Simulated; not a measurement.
TaO2 (CdI2-type structure)

Method: PBE, scalar-relativistic; collinear spin; PAW, 420 eV, Γ-centred 12×12×6 mesh, 0.05 eV Gaussian smearing. The datasets are the program's generated set soft_2.

```
Ta O
1.0
     3.04410    0.00000    0.00000
    -1.52205    2.63627    0.00000
     0.00000    0.00000    5.68581
Ta O
1 2
Direct
  0.00000 0.00000 0.00000
  0.33333 0.66667 0.19683
  0.66667 0.33333 0.80317
```

The cell came from substitution into a structure type; no database entry of this phase was matched, which doesn't show that none exists.

Magnetic state: non-magnetic, site spin moments none.

At this volume the pressure is 0.03 GPa.

Path: Γ–M–K–Γ–A–L–H–A | L–M | H–K, with Γ = (0.000, 0.000, 0.000), M = (0.500, 0.000, 0.000), K = (0.333, 0.333, 0.000), A = (0.000, 0.000, 0.500), L = (0.500, 0.000, 0.500), H = (0.333, 0.333, 0.500) in reciprocal vectors of the calculation's cell.

Q: Is it a metal or an insulator, and if it has a gap, where are the band edges on this path?

A: A metal: bands cross the Fermi level.

Bands as a text map, energy in eV from the Fermi level (dashes), each leg drawn with the same width, + spin up, o spin down, # both:
```
  3.71 |   #                         # #                #                  
  3.43 |                   #       ##                    #                 
  3.14 |  #                       #                                        
  2.86 |                         #                                         
  2.57 | #    ####      ##  #  ##         ####      ##    #########        
  2.29 |#    ######          ##          ## ###             #######        
  2.00 |    ##    ##   #  #             ##    ##   #  #                    
  1.71 |#####      ###     ##############       ##     ###                 
  1.43 |             ##                          ##                ########
  1.14 |   #           #               #           #                       
  0.86 |             ## #                        ###  #            ########
  0.57 |  #         #  #####          #         #   ## #                   
  0.29 | #                # #        #               ## #                  
  0.00 |###--------#-------############--------#-------###-----------------
 -0.29 |   ##     #                    ##     #                            
 -0.57 |     #####                       ## ##                #####        
 -0.86 |                                   #              ####             
 -1.14 |                                                                   
 -1.43 |                                                                   
 -1.71 |                                                                   
 -2.00 |                                                                   
 -2.29 |                                                                   
 -2.57 |                                                                   
 -2.86 |                                                                   
 -3.14 |                                                                   
 -3.43 |                                                                   
 -3.71 |                                                                   
 -4.00 |# ###            ### ########                 #  #                 
        Γ      M      K      Γ      A      L      H      AL       MH      K
```

The calculation's cell holds 25 valence electrons, an odd number. Without magnetic order each band takes two, so one stays part-filled and the crystal must be a metal. (Only strong correlation, outside this picture, could make a Mott insulator of it.)

These numbers lack spin–orbit coupling. The structure is built of weakly bound layers, and this functional has no dispersion term, so their spacing and all that hangs on it (volume, the soft elastic constants, low modes, dielectric constants) are poorly given.

Run time: the run behind this (3 atoms in its input, 2 SCF iterations) took 35 s (wall time) on 2 threads of Arm Neoverse V2, with a peak memory of 0.57 GiB. The command was `dft run input.yaml --threads 2 --pin off --max-ram 2662MiB --backend cpu --events-out ev --progress --plain --runs-dir out`. The host was shared, and the program was a development build.
